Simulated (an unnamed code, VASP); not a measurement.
This is a calculation of SnS for the unnamed code.

Contents of input.yaml:

```yaml
crystal:
  lattice:
    - [3.66317621, 0.0, 0.0]
    - [0.0, 3.66317621, 0.0]
    - [0.0, 0.0, 3.66317621]
  atoms:
    - { symbol: Sn, position: [0.0, 0.0, 0.0] }
    - { symbol: S, position: [0.5, 0.5, 0.5] }
hamiltonian:
  xc: { exchange: pbe, correlation: pbe, exx: { coeff: 0.25, omega: 0.3 } }
  pseudopotentials: { kind: paw }
kpoints:
  mp_grid: { grid: [4, 4, 4] }
scf:
  occupations: { method: fermi_dirac, width: 0.05 }
output:
  forces: true
  stress: true
  eigenvalues: true
relax:
  f_tol: 0.01
  max_steps: 40
  cell: { stress_tol: 0.05 }
```

Potentials or basis: unnamed-code PAW.

The run is started by

```bash
$ dft run input.yaml --threads 2 --pin off --max-ram 5632MiB --backend cpu --events-out ev --progress --plain --runs-dir out
```

Question: Set up the same calculation for VASP 6.6.1. Potentials there: VASP PAW PBE potentials, release 64 (Sn_d, S).

Answer: As run (the cutoff follows the program's own potentials):

File POSCAR:

```
SnS
1.0
    3.6631762100      0.0000000000      0.0000000000
    0.0000000000      3.6631762100      0.0000000000
    0.0000000000      0.0000000000      3.6631762100
Sn S
1 1
Direct
    0.0000000000      0.0000000000      0.0000000000
    0.5000000000      0.5000000000      0.5000000000
```

INCAR.step1

```
PREC = Accurate
ENCUT = 600
EDIFF = 1E-5
ISMEAR = -1
SIGMA = 0.05
LREAL = F
LASPH = T
NELM = 60
ALGO = Normal
LWAVE = T
LCHARG = F
GGA = PE
```

INCAR.step2

```
PREC = Accurate
ENCUT = 600
EDIFF = 1E-6
ISMEAR = -1
SIGMA = 0.05
LREAL = F
LASPH = T
NELM = 60
ALGO = Normal
ISIF = 3
LWAVE = F
LCHARG = F
GGA = PE
LHFCALC = T
HFSCREEN = 0.3
PRECFOCK = Fast
IBRION = 2
NSW = 40
EDIFFG = -0.005
ISTART = 1
```

KPOINTS

```
Automatic mesh
0
Gamma
  4 4 4
```

Potentials or basis: VASP PAW PBE potentials, release 64 (Sn_d, S).

Command:

```console
$ cat potpaw_PBE.64/Sn_d/POTCAR potpaw_PBE.64/S/POTCAR > POTCAR
$ cp INCAR.step1 INCAR
$ mpirun -np 1 vasp_std > vasp.out
$ cp INCAR.step2 INCAR
$ mpirun -np 1 vasp_std > vasp.out
```

Both were run:

|  | VASP | unnamed code | unnamed code less VASP |
| --- | --- | --- | --- |
| gap on the k mesh at the Fermi level, each at its own relaxed structure (eV) | none | none | - |
| relaxed volume (Å³/atom) | 22.00 | 22.02 | +0.022 |
| relaxed cell length with the largest relative difference (Å) | 3.530 | 3.531 | +0.0012 |
| energy change over the relaxation (meV/atom) | -53 | -52 | +0.4 |

A gap of «none» marks a metal or a gap that the smearing closes.

Caveats: the k mesh is coarse (spacing up to 0.43 Å⁻¹), so the values aren't converged, least of all with exact exchange; the PAW data sets were made with another functional, which shifts forces and pressure a little (VASP); the plane-wave basis is chosen anew once the cell has moved, so the energies of steps on either side of that aren't comparable (unnamed code); the PAW data sets come from PBE, with cores solved anew for the run's functional, which leaves a small shift of forces and pressure (unnamed code).

Run times:

|  | unnamed code | VASP |
| --- | --- | --- |
| wall time | 39 s | not given |
| run on | 2 threads | 1 core |
| processor | AMD EPYC 7R13 (Zen 3) | Intel Xeon 6975P-C (Granite Rapids) |
| GPUs | 1 NVIDIA H100 GPU | none |
| launch command | not recorded | `mpirun -np 1 vasp_std > vasp.out` |

Each time is that of a single run on a shared host, so it is rough. The unnamed code's time covers its whole relaxation, of 5 steps. The unnamed code was a development build. These times show the scale of the cost.
